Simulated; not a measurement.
input.yaml

```yaml
crystal:
  lattice:
    - [6.0885228176, 0.0, 0.0]
    - [-3.0442614088, 5.2728154316, 0.0]
    - [0.0, 0.0, 3.7415554064]
  atoms:
    - { symbol: La, position: [0.0, 1.0, 0.0] }
    - { symbol: La, position: [0.3333333333, 0.6666666667, 0.5] }
    - { symbol: La, position: [0.6666666667, 0.3333333333, 0.5] }
hamiltonian:
  xc: blyp
  pseudopotentials:
    kind: paw
    paw:
      La: "pseudopotentials/La.paw"
basis:
  ecutwfc: 420
  fft_grid_basis: typed
kpoints:
  mp_grid: { grid: [8, 8, 11], shift: [0, 0, 0] }
magnetization:
  spin_polarized: false
scf:
  occupations: { method: fermi_dirac, width: 0.1 }
output:
  write_density: true
  write_potential: true
  elf: true
  volumetric_format: npy
```

Output

```
Engine: dft, aarch64-unknown-linux-gnu
Pseudopotentials: kind: paw
Pseudopotential: La, paw, valence charge 11, recommended cutoff 420 eV (normal) 
Functional definition: BLYP
  parameter beta = 0.0042
  parameter a = 0.04918
  parameter b = 0.132
  parameter c = 0.2533
  parameter d = 0.349
  exchange = b88_x(beta = beta)
  correlation = lyp_c(a = a, b = b, c = c, d = d)
Crystal: 3 atoms, lattice volume = 120.118 Å³
Basis set: ecut = 420 eV, 2311 PW (Γ), exchange–correlation on 90×90×54 points (8 copies of the dense FFT grid, shifted against one another)
Bands: 21, of which v1, the nominal top of the filled ones, is band 17 counted from 1 (16 counted from 0)
Symmetry: 24 space group operations
Space group: P6/mmm (ITA 191), of the structure as read, at distance tolerance 4.9e-5 Å
k-points: 60 of 704
Non-local potential: La, projectors of the file, l = 0: 3, l = 1: 2, l = 2: 2, l = 3: 3
PAW form: soft (Blöchl's): semilocal exchange-correlation on the pseudo side does not see the compensation charge
PAW frozen core: La, regenerated for the run's functional, and the local potential with it (the file was generated under x = pbe(κ = 0.804, μ = 0.2195149727645171), c = pbe(β = 0.06672455060314922))
PAW one-centre angular grid: La, 590 points (default); XC on 64 Gauss nodes
Initial density: superposition of atomic densities (neutral atoms: chi_scale 0, normalization atom), corrected by the library's trained network
Initial wavefunctions: pseudopotential atomic-orbital guess
Functional: x = b88, c = lyp
SCF iter   1: F=—  HF=-18806.857615 eV  |F-HF|=—  |Δ(HF+E_count)|=         —  Δρ=4.58e-3  dr2=4.04e-2  ethr=1.77e-3  ⟨swp⟩=6.0  Hψ=6534  notcnv=0
SCF iter   2: F=—  HF=-18806.858710 eV  |F-HF|=—  |Δ(HF+E_count)|=   1.10e-3  Δρ=2.53e-3  dr2=9.94e-3  ethr=1.23e-4  ⟨swp⟩=4.0  Hψ=3147  notcnv=0
SCF iter   3: F=—  HF=-18806.864387 eV  |F-HF|=—  |Δ(HF+E_count)|=   5.68e-3  Δρ=9.27e-4  dr2=1.35e-3  ethr=3.01e-5  ⟨swp⟩=3.4  Hψ=2544  notcnv=0
SCF iter   4: F=—  HF=-18806.865574 eV  |F-HF|=—  |Δ(HF+E_count)|=   1.19e-3  Δρ=1.77e-4  dr2=6.94e-5  ethr=4.10e-6  ⟨swp⟩=2.8  Hψ=2472  notcnv=0
SCF iter   5: F=—  HF=-18806.865591 eV  |F-HF|=—  |Δ(HF+E_count)|=   1.71e-5  Δρ=6.03e-5  dr2=3.45e-6  ethr=2.10e-7  ⟨swp⟩=2.4  Hψ=2463  notcnv=0
SCF iter   6: F=—  HF=-18806.865597 eV  |F-HF|=—  |Δ(HF+E_count)|=   6.36e-6  Δρ=1.73e-5  dr2=5.36e-7  ethr=1.05e-8  ⟨swp⟩=2.3  Hψ=2462  notcnv=0
SCF iter   7: F=-18806.865598 eV  HF=-18806.865598 eV  |F-HF|=1.23e-9  |Δ(HF+E_count)|=   5.37e-7  Δρ=3.52e-6  dr2=2.15e-8  ethr=3.03e-10  ⟨swp⟩=9.1  Hψ=5293  notcnv=0
SCF 1 converged in 7 iterations: F = -18806.865598 eV  dr2 = 2.15e-8
SCF converged after 7 iterations
Free energy (F): -18806.865598 eV
Harris-Foulkes:  -18806.865598 eV  (|F-HF|=1.23e-9)
Internal energy: -18806.688209 eV  (E = F + TS)
E sigma→0 (E₀):  -18806.776903 eV
Entropy (-TS):   -0.177388 eV (-59.129 meV/atom)
Fermi energy:    10.571700 eV
--- Per-component energies (eV) ---
  E_band       = -156.068164
  E_kinetic    = 576.330505
  E_local      = -1088.789435  (includes V_loc(G=0)·N_el)
  E_nonlocal   = 284.305234
  E_hartree    = 345.181323
  E_xc         = -407.592567
  E_vxc        = -430.189530  (∫ρ·V_xc dr)
  E_paw        = -16313.676873  (= ΣΔE_a)
  E_vpaw       = -188.090106  (= ΣTr[D̂ρ^β])
  E_aug_tail   = -0.000000  (compensation charges beyond the density's cutoff)
  E_ewald      = -2202.709945
  E_core_change = 0.263549  (= ΣΔE_core)
  E_smearing   = -0.177388  (= −TS)
  E_closure    = 0.000000  (closes the sum)
  Σ components = -18806.865598   (vs F -18806.865598, Δ=0.00e0)
--- Band table (eV; the first three rows and the last of 60) ---
  k-point 0: bands = ["-22.5432", "-22.3952", "-22.3121", "-6.5104", "-6.5104", "-6.2709", "-6.2709", "-5.8899", "-5.6186", "-5.6147", "-5.5509", "-5.5509", "7.4960", "9.3117", "10.8870", "11.0893", "11.0893", "11.0961", "11.0961", "11.4892", "11.8224"]
  k-point 1: bands = ["-22.5359", "-22.3924", "-22.3072", "-6.5023", "-6.5023", "-6.2549", "-6.2549", "-5.9484", "-5.6871", "-5.6724", "-5.5554", "-5.5554", "7.6534", "9.5099", "10.8366", "10.8366", "10.9544", "10.9544", "11.1002", "11.5585", "11.8334"]
  k-point 2: bands = ["-22.5158", "-22.3854", "-22.2942", "-6.4806", "-6.4806", "-6.2100", "-6.2100", "-6.1008", "-5.8662", "-5.8237", "-5.5693", "-5.5693", "8.0817", "10.0388", "10.3130", "10.3130", "10.6284", "10.6284", "11.6124", "11.7134", "11.8644"]
  k-point 59: bands = ["-22.3718", "-22.3603", "-22.3341", "-6.7238", "-6.5320", "-6.4590", "-6.2259", "-6.0771", "-5.9804", "-5.9527", "-5.9044", "-5.5300", "8.9161", "9.8668", "10.1197", "10.3160", "10.5904", "10.6561", "10.9601", "11.2021", "11.6020"]
```

Cost: the run behind this (3 atoms in its input) needed 6.8 s (wall time) on 2 threads (processor not recorded). The program was a development build.
